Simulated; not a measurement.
Molecular dynamics on a 2×2×1 supercell (16 atoms) of Ga2AsN (ordering on zincblende), relaxed with r2SCAN. Forces come from r2SCAN in a PAW code: constant energy and volume (NVE), velocities drawn at 100 K, steps of 2 fs. Spin polarisation is off, nuclei are classical, and the run is far too short for thermal averages. The structure comes from a prototype and may be hypothetical.

```yaml
crystal:
  lattice:
    - [7.2078651596, 0.0, 0.0]
    - [0.0, 7.2078651596, 0.0]
    - [0.0, 0.0, 5.06376931]
  atoms:
    - { symbol: "N", position: [0.0, 0.0, 0.0] }
    - { symbol: Ga, position: [0.0, 0.25, 0.8016276158] }
    - { symbol: As, position: [0.25, 0.25, 0.5] }
    - { symbol: Ga, position: [0.25, 0.0, 0.1983723842] }
    - { symbol: "N", position: [0.0, 0.5, 0.0] }
    - { symbol: Ga, position: [0.0, 0.75, 0.8016276158] }
    - { symbol: As, position: [0.25, 0.75, 0.5] }
    - { symbol: Ga, position: [0.25, 0.5, 0.1983723842] }
    - { symbol: "N", position: [0.5, 0.0, 0.0] }
    - { symbol: Ga, position: [0.5, 0.25, 0.8016276158] }
    - { symbol: As, position: [0.75, 0.25, 0.5] }
    - { symbol: Ga, position: [0.75, 0.0, 0.1983723842] }
    - { symbol: "N", position: [0.5, 0.5, 0.0] }
    - { symbol: Ga, position: [0.5, 0.75, 0.8016276158] }
    - { symbol: As, position: [0.75, 0.75, 0.5] }
    - { symbol: Ga, position: [0.75, 0.5, 0.1983723842] }
kpoints:
  mp_grid: { grid: [2, 2, 4] }
hamiltonian:
  xc: r2scan
scf:
  occupations: { method: fermi_dirac, width: 0.02 }
md:
  ensemble: nve
  temperature: 100
  timestep: 2.0
  n_steps: 30
  initial_velocities: maxwell_boltzmann
  seed: 3850
```

Command: `dft run input.yaml --threads 4 --pin off --max-ram 3686MiB --backend cpu --events-out ev --progress --plain --runs-dir out`. It took 6.5 min on 4 threads of Arm Neoverse V1, with other jobs on the host, load about 0.8 per core; peak host memory 1.7 GiB.

Question: How do temperature and energy develop?

Answer: The temperature starts at 100 K, is lowest at step 13 (34 K, 26 fs) and ends at 47 K. The atoms start on their lattice sites with kinetic energy alone, so much of it first passes into potential energy. The conserved energy stays within 0.03 meV an atom. By the last step the atoms have moved 0.05 Å in the root mean square, the drift of the whole cell taken out, 0.07 Å at most.
```tsv
step	t (fs)	T (K)	free energy F from step 0 (meV/atom)	kinetic energy (meV/atom)	largest force (eV/Å)
0	0	100	0.0	12.1	0.05
1	2	99	0.1	12.0	0.11
2	4	96	0.5	11.6	0.19
3	6	91	1.2	11.0	0.28
4	8	84	2.0	10.2	0.36
5	10	76	2.9	9.2	0.43
6	12	68	3.9	8.3	0.49
7	14	60	4.8	7.3	0.53
8	16	53	5.7	6.4	0.59
9	18	46	6.5	5.6	0.64
10	20	41	7.2	5.0	0.68
11	22	37	7.6	4.5	0.72
12	24	35	7.9	4.3	0.75
13	26	34	8.0	4.1	0.77
14	28	34	8.0	4.2	0.79
15	30	35	7.9	4.3	0.79
16	32	37	7.7	4.5	0.79
17	34	38	7.5	4.7	0.79
18	36	40	7.3	4.8	0.77
19	38	41	7.2	5.0	0.75
20	40	42	7.1	5.1	0.72
21	42	42	7.0	5.1	0.69
22	44	42	7.0	5.1	0.65
23	46	42	7.1	5.1	0.61
24	48	41	7.1	5.0	0.57
25	50	41	7.1	5.0	0.60
26	52	42	7.1	5.0	0.60
27	54	42	7.0	5.1	0.59
28	56	44	6.9	5.3	0.55
29	58	45	6.7	5.5	0.50
30	60	47	6.4	5.7	0.49
```

Positions (Å) and forces (eV/Å) at step 30:
```
N    0.007   0.015   0.030    -0.042  -0.141  -0.051
Ga   0.034   1.761   4.058     0.045   0.328  -0.119
As   1.836   1.813   2.471    -0.168   0.015   0.333
Ga   1.848  -0.034   0.983    -0.028   0.300   0.104
N    0.029   3.658   0.001    -0.325  -0.364  -0.056
Ga  -0.045   5.441   4.101     0.228  -0.027  -0.130
As   1.765   5.431   2.579    -0.027  -0.009  -0.163
Ga   1.795   3.666   0.998    -0.107  -0.217   0.204
N    3.650   0.025  -0.020    -0.375  -0.227  -0.039
Ga   3.609   1.850   4.057    -0.023  -0.097  -0.016
As   5.421   1.782   2.530     0.090   0.055   0.092
Ga   5.368  -0.046   1.019     0.247   0.367  -0.003
N    3.581   3.645   0.030     0.283  -0.153  -0.281
Ga   3.596   5.386   4.042    -0.022   0.244   0.181
As   5.393   5.371   2.543     0.050   0.008  -0.116
Ga   5.407   3.593   0.994     0.175  -0.082   0.060
```
